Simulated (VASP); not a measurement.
Input of a VASP 6.6.1 run:

POSCAR

```
H2C                                     
1.0
   13.0146151263      0.0000000000      0.0000000000
    0.0000000000     13.5146151263      0.0000000000
    0.0000000000      0.0000000000     14.0146151263
  C               H             
     2     4
Selective dynamics
Direct
     0.5432027012999967    0.4875295362000003    0.4812177697999971   F   F   F
     0.4557463640286073    0.5202657865661985    0.5192355659677074   T   T   T
     0.5651186702230939    0.4096132336611897    0.4843618238086328   T   T   T
     0.5968691103297031    0.5371520237344053    0.4452231535384664   T   T   T
     0.4342162623295124    0.5983133022806838    0.5158786262629017   T   T   T
     0.4023410632690648    0.4702679784634422    0.5551685940794859   T   T   T
```

File INCAR.step1:

```
SYSTEM = H2C
ALGO = Normal
EDIFF = 1E-5
ENCUT = 400
GGA = PE
ISIF = 2
ISMEAR = 0
ISYM = 0
LASPH = .TRUE.
LCHARG = .FALSE.
LREAL = .FALSE.
LWAVE = .TRUE.
NELM = 60
PREC = Accurate
SIGMA = 0.01
TIME = 0.4
```

The input INCAR.step2:

```
SYSTEM = H2C
ALGO = Damped
EDIFF = 1E-6
ENCUT = 400
GGA = PE
HFSCREEN = 0.2
ISIF = 2
ISMEAR = 0
ISTART = 1
ISYM = 0
IVDW = 12
LASPH = .TRUE.
LCHARG = .FALSE.
LHFCALC = .TRUE.
LREAL = .FALSE.
LWAVE = .FALSE.
NELM = 60
PREC = Accurate
PRECFOCK = Fast
SIGMA = 0.01
TIME = 0.4
VDW_A1 = 0.383
VDW_A2 = 5.685
VDW_S6 = 1.0
VDW_S8 = 2.31
```

The input KPOINTS:

```
k-points
0
G
  1 1 1
  0 0 0
```

Potentials or basis: VASP PAW PBE potentials, release 64 (C, H).

Command:

```sh
$ cat potpaw_PBE.64/C/POTCAR potpaw_PBE.64/H/POTCAR > POTCAR
$ cp INCAR.step1 INCAR
$ mpirun -np 4 vasp_gam > vasp.out
$ cp INCAR.step2 INCAR
$ mpirun -np 4 vasp_gam > vasp.out
```

**Question.** Predict the largest force.

**Answer.** 0.317 eV/Å.

**Question.** What does it give for the gap between the frontier levels?

**Answer.** 7.06 eV.

Forces on the atoms (eV/Å):
```
C   -0.227  0.068  0.101
C    0.271 -0.111 -0.122
H   -0.097  0.230 -0.028
H   -0.157 -0.109  0.092
H    0.067 -0.247  0.050
H    0.143  0.170 -0.093
```

Caveat: the PAW data sets were made with another functional, which shifts forces and pressure a little.

The HSE06+D3(BJ) single point behind this (6 atoms in its input) took 55 s of wall time on 4 MPI ranks of Intel Xeon 6975P-C (Granite Rapids). The host was shared with other jobs, which can slow a run.
